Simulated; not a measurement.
Computed with DFT PBE, scalar-relativistic, plane waves, PAW. All cells share a 420 eV cutoff and Γ-centred k meshes spaced about 0.3 Å⁻¹ or finer (0.25 for metals, 2π included). No spin polarisation.

All energies are static (0 K, no zero-point motion).

Two forms of Cu4Ru were relaxed alike.

A. Space group P-3m1 (No. 164), trigonal, a = 2.631 Å, c = 31.347 Å. Cu on its first site has 12 Cu at 2.55–2.63 Å; Cu on its second site has 12 Cu at 2.55–2.63 Å; around Cu on its third site lie 9 Cu at 2.56–2.63 Å and 3 Ru at 2.69 Å; Cu on its fourth site is surrounded by 12 Cu at 2.55–2.63 Å; around Ru on a site of symmetry 3m lie 9 Ru at 2.63–2.65 Å and 3 Cu at 2.69 Å; 3 more sites not described.

B. Space group P-3m1 (No. 164), trigonal, a = 2.634 Å, c = 20.926 Å. Cu on its first site has 12 Cu at 2.56–2.63 Å; Cu on its second site has 12 Cu at 2.56–2.63 Å; Cu on its third site is surrounded by 9 Cu at 2.57–2.63 Å and 3 Ru at 2.68 Å; Cu on its fourth site has 12 Cu at 2.56–2.63 Å; Ru has 9 Ru at 2.59–2.63 Å and 3 Cu at 2.68 Å.

Question: Which would you expect to be lower, and how large is the difference?

Answer: A is lower, by 15 meV/atom. A has Cu and Ru ordered on fcc sites, space group P-3m1 (No. 164), 12.5 Å³/atom and no gap on its mesh; B has Cu and Ru ordered on hcp sites, space group P-3m1 (No. 164), 12.6 Å³/atom and no gap. Even the lower one lies +0.06 eV/atom against the reference forms of the elements (uncorrected), so neither is stable at this level. Both come from trial cells of a structure search.

The k mesh leaves some 4 meV/atom of noise in the energy of each metallic cell. Trial moments fell under 0.15 μB along the way in P-3m1; another start might hold them. Cells relaxed within their symmetry can be saddle points.

Wall times, where recorded: PBE single point (2 runs, 10 to 15 atoms), 24 to 66 s each on one thread; PBE cell relaxation (2 runs, 10 to 15 atoms), 2.5 to 4.8 min each on one thread; PBE phonon run, 27 min on 3 threads. They ran on Arm Neoverse V2. Launch command of the longest: `dft run input.yaml --threads 3 --pin off --max-ram 7680MiB --backend cpu --events-out ev --progress --plain --runs-dir out`. Each time covers all that its run computed. The hosts were shared, so the times are rough. The program was a development build.
